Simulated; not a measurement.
## TiO2: energy above lowest point and pressure against volume per atom

Results calculated with a development build, not measured. Equation of state of a cubic crystal from periodic Kohn-Sham density functional theory without spin; pressure corrected for the finite basis.

Cell of the first row (space group Fm-3m, No. 225):
```
CELL_PARAMETERS angstrom
0.00000 2.34910 2.34910
2.34910 0.00000 2.34910
2.34910 2.34910 0.00000
ATOMIC_POSITIONS crystal
Ti 0.00000 0.00000 0.00000
O 0.25000 0.25000 0.25000
O 0.75000 0.75000 0.75000
```

Settings of every row: formula TiO2; structure type fluorite; functional r2SCAN; spin treatment none; k mesh 12x12x12; occupation method fermi-dirac; occupation width 0.1 eV; wave cutoff 700 eV; datasets hard PAW; density cutoff ratio 4; xc grid level 2.

Limits: a cubic model structure, not a phase known at ambient conditions; pseudopotentials made with PBE, not this functional; the SCF threshold is loose for a stress in some rows.

```csv
row,volume per atom (Å³),energy above lowest point (meV/atom),pressure (GPa)
1,8.642,30.22,18.978
2,8.923,6.46,8.326
3,9.205,0,-0.745
4,9.487,?,?
5,9.769,29.13,-15.051
```

Question: what energy above lowest point and pressure should row 4 give?

Worked fit of energy above lowest point. Take u = (V_r/V)^(2/3) − 1 with V_r = 9.064 Å³ an atom, which is twice the finite (Eulerian) strain; such expansions in the strain, on which the Birch-Murnaghan equation of state is built, carry the rest volume and the bulk modulus. The shown rows have u = 0.03229, 0.01051, -0.01024, -0.04871. Least squares give energy above lowest point = 1.24 + 311.04 × u + 18143.4 × u² meV/atom; a straight line predicts inner rows, each left out in turn, worse (root mean square 19 against 0.11 meV/atom). The rows lie off it by 0.02, -0.05, 0.04, -0.01 (root mean square 0.034 meV/atom). Its lowest point lies at u = -0.0086, or V = 9.182 Å³ an atom, and the curvature there gives the bulk modulus at fixed shape and fractions, B = (4/9)(1 + u)² E″(u)/V = 277 GPa. The withheld row has u = -0.02995, so the fit gives 1.24 + 311.04 × (-0.02995) + 18143.4 × (-0.02995)² = 8.20 meV/atom.

The calculation gave 8.29 meV/atom. The fit lies 0.09 meV/atom (1.1 % of the value, 0.3 % of the column's range) below it; its largest miss of a shown row is 0.05 meV/atom.

Worked fit of pressure. Take u = (V_r/V)^(2/3) − 1 with V_r = 9.064 Å³ an atom, which is twice the finite (Eulerian) strain; such expansions in the strain, on which the Birch-Murnaghan equation of state is built, carry the rest volume and the bulk modulus. The shown rows have u = 0.03229, 0.01051, -0.01024, -0.04871. Least squares give pressure = 3.6105 + 438.752 × u + 1143.57 × u² GPa; a straight line predicts inner rows, each left out in turn, worse (root mean square 1.2 against 0.045 GPa). The rows lie off it by 0.008, -0.022, 0.017, -0.003 (root mean square 0.015 GPa). The pressure vanishes at u = -0.0084, or V = 9.18 Å³ an atom, and there the bulk modulus at fixed shape and fractions is B = −V dP/dV = (2/3)(1 + u) dP/du = 277 GPa. The withheld row has u = -0.02995, so the fit gives 3.6105 + 438.752 × (-0.02995) + 1143.57 × (-0.02995)² = -8.504 GPa.

The calculation gave -8.472 GPa. The fit lies 0.032 GPa (0.094 % of the column's range) below it; its largest miss of a shown row is 0.022 GPa.
